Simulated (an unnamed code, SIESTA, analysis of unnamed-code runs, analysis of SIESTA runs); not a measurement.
**SrCl2 (Fm-3m):V_Cl, a size series with and without the image-charge correction (SIESTA)**

We run V_Cl in SrCl2 (Fm-3m) in cells of growing size to see where the levels settle, what the correction buys and what each size costs. Smallest model: a cell of 24 host atoms with 1 Cl taken out.

Method: SIESTA numerical-orbital DFT, PBEsol, DZP basis, PseudoDojo 0.4.1 potentials converted to PSML; charged supercells of growing size in a uniform background, in SIESTA 5.4.2.

This is a report of a sequence of runs, with most program output left out.

**1. The structure**

The cell holds 23 atoms: 8 Sr and 15 Cl. Cell: a = 9.552 Å, b = 9.552 Å, c = 9.552 Å, α = 60.0°, β = 60.0°, γ = 60.0°. It derives from SrCl2 (space group Fm-3m). Nearest the centre at fractional (0.375, 0.375, 0.375): Sr18 at 2.92 Å, Sr15 at 2.92 Å, Sr9 at 2.92 Å, Sr21 at 2.92 Å, Cl11 at 3.38 Å, Cl20 at 3.38 Å, Cl17 at 3.38 Å, Cl8 at 3.38 Å.

Coordinates:

```xyz
23
Lattice="0.0001 6.7542 6.7542 6.7542 0.0001 6.7542 6.7542 6.7542 0.0001" Properties=species:S:1:pos:R:3 pbc="T T T"
Sr    0.0000    0.0000    0.0000
Cl    1.6886    1.6886    1.6886
Sr    3.3771    3.3771    0.0000
Cl    8.4428    8.4428    5.0657
Cl    5.0657    5.0657    1.6886
Sr    3.3771    0.0000    3.3771
Cl    8.4428    5.0657    8.4428
Cl    5.0657    1.6886    5.0657
Sr    6.7542    3.3772    3.3772
Cl   11.8199    8.4429    8.4429
Cl    8.4428    5.0657    5.0657
Sr    0.0000    3.3771    3.3771
Cl    5.0657    8.4428    8.4428
Cl    1.6886    5.0657    5.0657
Sr    3.3772    6.7542    3.3772
Cl    8.4429   11.8199    8.4429
Cl    5.0657    8.4428    5.0657
Sr    3.3772    3.3772    6.7542
Cl    8.4429    8.4429   11.8199
Cl    5.0657    5.0657    8.4428
Sr    6.7543    6.7543    6.7543
Cl   11.8200   11.8200   11.8200
Cl    8.4428    8.4428    8.4428
```

Known beforehand: the electronic dielectric constant, 3.02, and the static one, 7.80, computed on the host (DFPT, PBEsol (unnamed code)).

The cell's shortest repeat is 9.6 Å.

**2. The host's cell**

The primitive cell is relaxed once at this level; all supercells repeat it.

Contents of host.fdf:

```
SystemName                      SrCl2
SystemLabel                     host
NumberOfSpecies                 2
NumberOfAtoms                   3
%block ChemicalSpeciesLabel
  1   38 Sr
  2   17 Cl
%endblock ChemicalSpeciesLabel
LatticeConstant                 1.0 Ang
%block LatticeVectors
     0.000000000     3.453829610     3.453829610
     3.453829610     0.000000000     3.453829610
     3.453829610     3.453829610     0.000000000
%endblock LatticeVectors
AtomicCoordinatesFormat         Fractional
%block AtomicCoordinatesAndAtomicSpecies
     0.000000000     0.000000000     0.000000000  1
     0.750000000     0.750000000     0.750000000  2
     0.250000000     0.250000000     0.250000000  2
%endblock AtomicCoordinatesAndAtomicSpecies
%block kgrid.MonkhorstPack
    6   0   0  0.00
    0   6   0  0.00
    0   0   6  0.00
%endblock kgrid.MonkhorstPack
XC.Functional                   GGA
XC.Authors                      PBEsol
PAO.BasisSize                   DZP
PAO.EnergyShift                 0.02 Ry
Mesh.Cutoff                     300 Ry
OccupationFunction              FD
ElectronicTemperature           0.01 eV
MaxSCFIterations                150
SCF.MustConverge                true
SCF.Mixer.Method                Pulay
SCF.Mixer.Weight                0.2
SCF.Mixer.History               10
SCF.DM.Tolerance                1.0e-4
SCF.H.Tolerance                 1.0e-3 eV
WriteForces                     true
Charge.Mulliken                 end
Diag.ParallelOverK              true
MD.TypeOfRun                    Broyden
MD.Steps                        90
MD.MaxForceTol                  0.01 eV/Ang
MD.MaxDispl                     0.15 Ang
WriteCoorStep                   true
AtomCoorFormatOut               Fractional
MD.VariableCell                 true
MD.MaxStressTol                 0.1 GPa
```

Command:

```
OMP_NUM_THREADS=1 mpirun -n 4 siesta host.fdf > host.out
```

Run time: 10 s. Hardware: 4 MPI ranks of Arm Neoverse N1, shared host; peak memory 0.7 GiB; 41 s of CPU time.

Its volume ends at 77.03 Å³, and the gap on a dense mesh is 5.38 eV.

The relaxation ends with a largest force of 4.7e-5 eV/Å.

**3. 24 host atoms, images 9.6 Å apart**

The defect-free supercell is relaxed from displaced atoms, and its energy is tested against a dense mesh; then each charge state relaxes from random displacements.

Contents of defect.fdf:

```
SystemName                      Sr8Cl15
SystemLabel                     defect
NumberOfSpecies                 3
NumberOfAtoms                   24
%block ChemicalSpeciesLabel
  1   38 Sr
  2   17 Cl
  3  -17 Cl_ghost
%endblock ChemicalSpeciesLabel
LatticeConstant                 1.0 Ang
%block LatticeVectors
     0.000090000     6.754216000     6.754216000
     6.754216000     0.000090000     6.754216000
     6.754216000     6.754216000     0.000090000
%endblock LatticeVectors
AtomicCoordinatesFormat         Fractional
%block AtomicCoordinatesAndAtomicSpecies
     0.000000000     0.000000000     0.000000000  1
     0.124999537     0.124999537     0.124999537  2
     0.000000000     0.000000000     0.500000000  1
     0.375000463     0.375000463     0.875000463  2
     0.127682220     0.119781649     0.623337554  2
     0.000000000     0.500000000     0.000000000  1
     0.375000463     0.875000463     0.375000463  2
     0.123345442     0.619843422     0.127334466  2
     0.001469657     0.504411764     0.499877249  1
     0.375000463     0.875000463     0.875000463  2
     0.129433836     0.626885294     0.624248905  2
     0.500000000     0.000000000     0.000000000  1
     0.875000463     0.375000463     0.375000463  2
     0.625878168     0.126779625     0.128534617  2
     0.497831718    -0.003388509     0.499374117  1
     0.875000463     0.375000463     0.875000463  2
     0.627243550     0.118732424     0.625916287  2
     0.498366338     0.495800376    -0.000039835  1
     0.875000463     0.875000463     0.375000463  2
     0.619342839     0.625671160     0.129720063  2
     0.505585055     0.499319605     0.495189807  1
     0.875000463     0.875000463     0.875000463  2
     0.624999537     0.624999537     0.624999537  2
     0.375000463     0.375000463     0.375000463  3
%endblock AtomicCoordinatesAndAtomicSpecies
%block kgrid.MonkhorstPack
    1   0   0  0.25
    0   1   0  0.25
    0   0   1  0.25
%endblock kgrid.MonkhorstPack
XC.Functional                   GGA
XC.Authors                      PBEsol
PAO.BasisSize                   DZP
PAO.EnergyShift                 0.02 Ry
Mesh.Cutoff                     300 Ry
NetCharge                       1.0
OccupationFunction              FD
ElectronicTemperature           0.01 eV
MaxSCFIterations                150
SCF.MustConverge                true
SCF.Mixer.Method                Pulay
SCF.Mixer.Weight                0.2
SCF.Mixer.History               10
SCF.DM.Tolerance                3.0e-4
SCF.H.Tolerance                 3.0e-3 eV
WriteForces                     true
Charge.Mulliken                 end
SaveRho                         true
SaveElectrostaticPotential      true
Charge.Hirshfeld                end
Charge.Voronoi                  end
MD.TypeOfRun                    Broyden
MD.Steps                        90
MD.MaxForceTol                  0.04 eV/Ang
MD.MaxDispl                     0.15 Ang
WriteCoorStep                   true
AtomCoorFormatOut               Fractional
%block Geometry.Constraints
  atom [24]
%endblock Geometry.Constraints
```

Command:

```
OMP_NUM_THREADS=1 mpirun -n 2 siesta defect.fdf > defect.out
```

Run time: 2.2 min. Hardware: 2 MPI ranks; peak memory 0.58 GiB.

The steps and moves of this run count from the displaced start.

The steps of the relaxation:

| step | energy less that of the first step (eV) | largest force (eV/Å) |
| --- | --- | --- |
| 0 | 0.0000 | 0.8652 |
| 1 | -0.1235 | 0.7773 |
| 2 | -0.5540 | 0.3418 |
| 3 | -0.5714 | 0.3163 |
| 4 | -0.6424 | 0.0782 |
| 5 | -0.6372 | 0.1136 |
| 6 | -0.6451 | 0.0290 |

The atoms that moved most (Å):

| atom | dx | dy | dz | length |
| --- | --- | --- | --- | --- |
| Cl17 | 0.027 | -0.214 | 0.020 | 0.216 |
| Cl5 | 0.048 | -0.001 | 0.211 | 0.216 |
| Cl11 | -0.201 | -0.015 | -0.035 | 0.205 |
| Cl8 | 0.019 | 0.192 | 0.043 | 0.198 |
| Cl20 | -0.042 | 0.004 | -0.172 | 0.177 |
| Cl14 | 0.164 | -0.019 | -0.015 | 0.166 |
| Sr21 | 0.089 | 0.068 | 0.029 | 0.115 |
| Sr9 | 0.032 | -0.058 | -0.094 | 0.115 |

Final coordinates:

```xyz
23
Lattice="0.0001 6.7542 6.7542 6.7542 0.0001 6.7542 6.7542 6.7542 0.0001" Properties=species:S:1:pos:R:3 pbc="T T T"
Sr    0.0103    0.0147    0.0104
Cl    1.6881    1.6880    1.6890
Sr    3.3592    3.3645    0.0120
Cl    8.4351    8.4402    5.0668
Cl    5.0676    5.0719    1.8822
Sr    3.3635    0.0099    3.3580
Cl    8.4320    5.0757    8.4380
Cl    5.0654    1.8857    5.0626
Sr    6.8159    3.3280    3.3232
Cl   11.8080    8.4456    8.4364
Cl    8.2494    5.0763    5.0738
Sr    0.0121    3.3651    3.3606
Cl    5.0698    8.4513    8.4464
Cl    1.8890    5.0765    5.0685
Sr    3.3088    6.8195    3.3057
Cl    8.4407   11.8100    8.4388
Cl    5.0571    8.2507    5.0585
Sr    3.3119    3.3126    6.8086
Cl    8.4376    8.4445   11.8080
Cl    5.0606    5.0632    8.2373
Sr    6.8062    6.8274    6.8161
Cl   11.8186   11.8172   11.8140
Cl    8.4342    8.4506    8.4412
```

Neighbours of the ideal centre at the end:

| atom | distance (Å) |
| --- | --- |
| Sr9 | 3.020 |
| Sr18 | 3.031 |
| Sr21 | 3.033 |
| Sr15 | 3.043 |
| Cl20 | 3.172 |
| Cl14 | 3.177 |
| Cl8 | 3.180 |
| Cl5 | 3.184 |
| Cl11 | 3.184 |
| Cl17 | 3.185 |

At one point at (¼, ¼, ¼), where the host's energy differs from that of the run that gives the band edges, on a denser mesh, by 2 meV an atom:

| charge | moment (μB) | outcome | structures computed | largest displacement of a host atom from its site (Å) | lowest empty less highest filled level (eV) | time |
| --- | --- | --- | --- | --- | --- | --- |
| +1 | 0 | converged | 7 | 0.20 | 5.10 | 2.2 min |
| 0 | 1 | converged | 5 | 0.07 | 0.88 | 2.3 min |

By state, in eV; the first energy still holds the atoms taken out or put in:

| charge | moment (μB) | energy over the host, electrons at the valence top | point-charge term | potential shift at far sites | its spread | correction |
| --- | --- | --- | --- | --- | --- | --- |
| 0 | 1 | 448.190 | 0.000 | - | - | 0.000 |
| +1 | 0 | 443.856 | 0.313 | -0.129 | 0.184 | 0.184 |

The relaxation ends 28 meV an atom lower, with a largest force of 0.029 eV/Å on the free atoms.

**4. 81 host atoms, images 14.3 Å apart**

The cell grows by a factor of 3.4 in atoms. The interaction of a charge with its images falls as 1/L, the strain field gets room, and the defect's band narrows.

Contents of defect.fdf:

```
SystemName                      Sr27Cl53
SystemLabel                     defect
NumberOfSpecies                 3
NumberOfAtoms                   81
%block ChemicalSpeciesLabel
  1   38 Sr
  2   17 Cl
  3  -17 Cl_ghost
%endblock ChemicalSpeciesLabel
LatticeConstant                 1.0 Ang
%block LatticeVectors
     0.000135000    10.131324000    10.131324000
    10.131324000     0.000135000    10.131324000
    10.131324000    10.131324000     0.000135000
%endblock LatticeVectors
AtomicCoordinatesFormat         Fractional
%block AtomicCoordinatesAndAtomicSpecies
     0.000000000     0.000000000     0.000000000  1
     0.250000308     0.250000308     0.250000308  2
     0.083333025     0.083333025     0.083333025  2
[... 8 atom lines left out ...]
     0.083333025     0.416666358     0.083333025  2
[... 20 atom lines left out ...]
     0.416666358     0.083333025     0.416666358  2
[... 7 atom lines left out ...]
     0.583333642     0.583333642     0.583333642  2
[... 1 atom line left out ...]
     0.583333642     0.583333642     0.916666975  2
[... 5 atom lines left out ...]
     0.583333642     0.916666975     0.583333642  2
[... 17 atom lines left out ...]
     0.916666975     0.583333642     0.583333642  2
[... 13 atom lines left out ...]
     0.416666358     0.416666358     0.416666358  3
%endblock AtomicCoordinatesAndAtomicSpecies
%block kgrid.MonkhorstPack
    1   0   0  0.25
    0   1   0  0.25
    0   0   1  0.25
%endblock kgrid.MonkhorstPack
XC.Functional                   GGA
XC.Authors                      PBEsol
PAO.BasisSize                   DZP
PAO.EnergyShift                 0.02 Ry
Mesh.Cutoff                     300 Ry
NetCharge                       1.0
OccupationFunction              FD
ElectronicTemperature           0.01 eV
MaxSCFIterations                150
SCF.MustConverge                true
SCF.Mixer.Method                Pulay
SCF.Mixer.Weight                0.2
SCF.Mixer.History               10
SCF.DM.Tolerance                3.0e-4
SCF.H.Tolerance                 3.0e-3 eV
WriteForces                     true
Charge.Mulliken                 end
SaveRho                         true
SaveElectrostaticPotential      true
Charge.Hirshfeld                end
Charge.Voronoi                  end
MD.TypeOfRun                    Broyden
MD.Steps                        90
MD.MaxForceTol                  0.04 eV/Ang
MD.MaxDispl                     0.15 Ang
WriteCoorStep                   true
AtomCoorFormatOut               Fractional
%block Geometry.Constraints
  atom [81]
%endblock Geometry.Constraints
```

It took 9.6 min on 2 MPI ranks; peak memory 1.1 GiB; 19 min of CPU time.

At one point at (¼, ¼, ¼), where the host's energy differs from that of the run that gives the band edges, on a denser mesh, by 2 meV an atom:

| charge | moment (μB) | outcome | structures computed | largest displacement of a host atom from its site (Å) | lowest empty less highest filled level (eV) | time |
| --- | --- | --- | --- | --- | --- | --- |
| +1 | 0 | converged | 8 | 0.30 | 5.30 | 9.6 min |
| 0 | 1 | converged | 6 | 0.08 | 0.97 | 12 min |

By state, in eV; the first energy still holds the atoms taken out or put in:

| charge | moment (μB) | energy over the host, electrons at the valence top | point-charge term | potential shift at far sites | its spread | correction |
| --- | --- | --- | --- | --- | --- | --- |
| 0 | 1 | 448.228 | 0.000 | - | - | 0.000 |
| +1 | 0 | 443.718 | 0.209 | 0.065 | 0.054 | 0.274 |

The relaxation ends 14 meV an atom lower, with a largest force of 0.037 eV/Å on the free atoms.

(Continued in part 2 of 2.)

[Logs are printed without paths, hosts, clocks, repeated set-up lines and the standing remarks that a program may print on its own settings, such as how far it seeks lower states.]

[Hosts, paths, dates, database ids (printed as entryN), source tags and the programs' standing remarks are cut or masked in the printed files.]

[Charge tables in the logs are Mulliken or Hirshfeld populations, whose sizes and signs can differ; where basis functions stand at a vacancy, SIESTA counts their charge against the missing atom's valence.]
